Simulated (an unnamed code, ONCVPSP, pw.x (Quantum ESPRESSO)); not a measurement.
molybdenum: does the ONCV potential hold in the solid?

* Element: Mo
* Generator: ONCVPSP 4.0.1.1 (patched build)
* Type: optimised norm-conserving Vanderbilt (ONCV)
* Functional: LDA (Perdew-Wang 92)
* Relativity: scalar-relativistic
* Frozen core: [Ar] 3d10 4s2
* Valence charge: 12
* Reference configuration: 4p6 4d5 5s1
* Partial waves: 5s: rc 3.20 bohr, ncon 4, nbas 7, qcut 2.1 1/bohr, 1 projector; 4p: rc 1.70 bohr, ncon 4, nbas 8, qcut 10.2 1/bohr, 2 projectors, debl 3.5 Ha; 4d: rc 2.20 bohr, ncon 4, nbas 9, qcut 7.5 1/bohr, 1 projector; f scattering state at 0.06 Ha: rc 2.65 bohr, ncon 3, nbas 8, qcut 4 1/bohr, 2 projectors, debl 0.4 Ha
* Local potential: polynomial inside 1.10 bohr (lpopt 4, dvloc0 0 Ha)
* Core correction: Teter function, fcfact 4.25, rcfact 1.7

Crystal test: bcc Mo in pw.x 7.5, no spin, 15³ k-points, Fermi–Dirac smearing 0.01 Ry, cutoffs 75/300 Ry. The reference is all-electron LAPW (unnamed code) with the same functional, mesh and smearing; V0 and B0 come from Birch–Murnaghan fits to the pressures at five volumes. Errors are pseudo minus all-electron; Δ is the rms difference of the E(V) curves that follow from these fits, minima aligned, over ±6 % about the mean V0. Mesh and smearing are coarse, so the numbers serve the comparison and aren't converged zero-temperature values; the lattice is a test structure that the element need not adopt.

```csv
V (Å³/atom),P all-electron (GPa),P pseudo (GPa)
14.314,16.92,57.66
14.690,8.05,50.44
15.067,0.24,43.89
15.444,-6.63,37.95
15.820,-12.67,32.60
```

All-electron: a0 = 3.113 Å (V0 = 15.08 Å³/atom), B0 = 291.6 GPa.

Pseudopotential: mean pressure error (GPa): +43.33. The pressure does not cross zero within the volumes sampled, so no fit is given. The largest radius (3.20 bohr) exceeds half the bond length (2.55 bohr), so the spheres overlap, which is one possible source of error among others. This is a poor potential for the solid. Note: ghosts flagged at negative energy: s at -128.7 eV; no localised positive-energy state flagged. A true bound ghost makes a file unfit for plane-wave use. Atomic configuration tests: 1 of 4 tests not solved or not reliable.

At the middle volume, how do free energy and pressure move when the wave cutoff is lowered (ecutrho kept at four times it)?

```tsv
cutoff (Ry)	shift of F (meV/atom)	shift of P (GPa)
34	+1456.2	-47.51
45	+382.1	-10.81
60	+92.0	-1.83
```

Input at the middle volume:

```
&control
  calculation='scf', prefix='x', pseudo_dir='./', outdir='./tmp', tstress=.true., disk_io='low'
/
&system
  ibrav=0, nat=1, ntyp=1, ecutwfc=75, ecutrho=300, nbnd=14,
  occupations='smearing', smearing='fd', degauss=0.01
/
&electrons
  conv_thr=1e-09, mixing_beta=0.4, electron_maxstep=70
/
ATOMIC_SPECIES
Mo 1.0 Mo.UPF
CELL_PARAMETERS angstrom
  -1.55592598 1.55592598 1.55592598
  1.55592598 -1.55592598 1.55592598
  1.55592598 1.55592598 -1.55592598
ATOMIC_POSITIONS crystal
Mo 0.0000 0.0000 0.0000
K_POINTS automatic
15 15 15 0 0 0
```

```bash
pw.x < Mo.scf.in > Mo.scf.out
```

Lines of the output:

```
Message from routine setup:
     using ibrav=0 with symmetry is DISCOURAGED, use correct ibrav instead
     lattice parameter (alat)  =       5.0927  a.u.
     unit-cell volume          =     101.6772 (a.u.)^3
     number of electrons       =        12.00
     number of Kohn-Sham states=           14
     kinetic-energy cutoff     =      75.0000  Ry
     charge density cutoff     =     300.0000  Ry
     scf convergence threshold =      1.0E-09
     Exchange-correlation= SLA  PW   NOGX NOGC
     number of k points=   120  Fermi-Dirac smearing, width (Ry)=  0.0100
     iteration #  1     ecut=    75.00 Ry     beta= 0.40
     total energy              =    -122.25584587 Ry
     estimated scf accuracy    <       3.23904058 Ry
     iteration #  2     ecut=    75.00 Ry     beta= 0.40
     total energy              =    -121.85150002 Ry
     estimated scf accuracy    <       0.73975208 Ry
     iteration #  3     ecut=    75.00 Ry     beta= 0.40
     total energy              =    -121.91229677 Ry
     estimated scf accuracy    <       0.02847224 Ry
     iteration #  4     ecut=    75.00 Ry     beta= 0.40
     total energy              =    -121.91470634 Ry
     estimated scf accuracy    <       0.00029280 Ry
     iteration #  5     ecut=    75.00 Ry     beta= 0.40
     total energy              =    -121.91474800 Ry
     estimated scf accuracy    <       0.00010546 Ry
     iteration #  6     ecut=    75.00 Ry     beta= 0.40
     total energy              =    -121.91476851 Ry
     estimated scf accuracy    <       0.00000014 Ry
     iteration #  7     ecut=    75.00 Ry     beta= 0.40
     total energy              =    -121.91476865 Ry
     estimated scf accuracy    <       0.00000007 Ry
     iteration #  8     ecut=    75.00 Ry     beta= 0.40
     the Fermi energy is    19.8135 ev
!    total energy              =    -121.91476865 Ry
     estimated scf accuracy    <          4.8E-10 Ry
     smearing contrib. (-TS)   =      -0.00391633 Ry
     The total energy is F=E-TS. E is the sum of the following terms:
     one-electron contribution =     -19.86461276 Ry
     hartree contribution      =      15.94057794 Ry
     xc contribution           =     -28.87103754 Ry
     ewald contribution        =     -89.11577997 Ry
     convergence has been achieved in   8 iterations
          total   stress  (Ry/bohr**3)                   (kbar)     P=      438.85
```

The run at the middle volume (120 k-points, 8 iterations) took about 42 s on one core of a shared host (Neoverse-N1, 64 threads, 124 GiB, load 58).
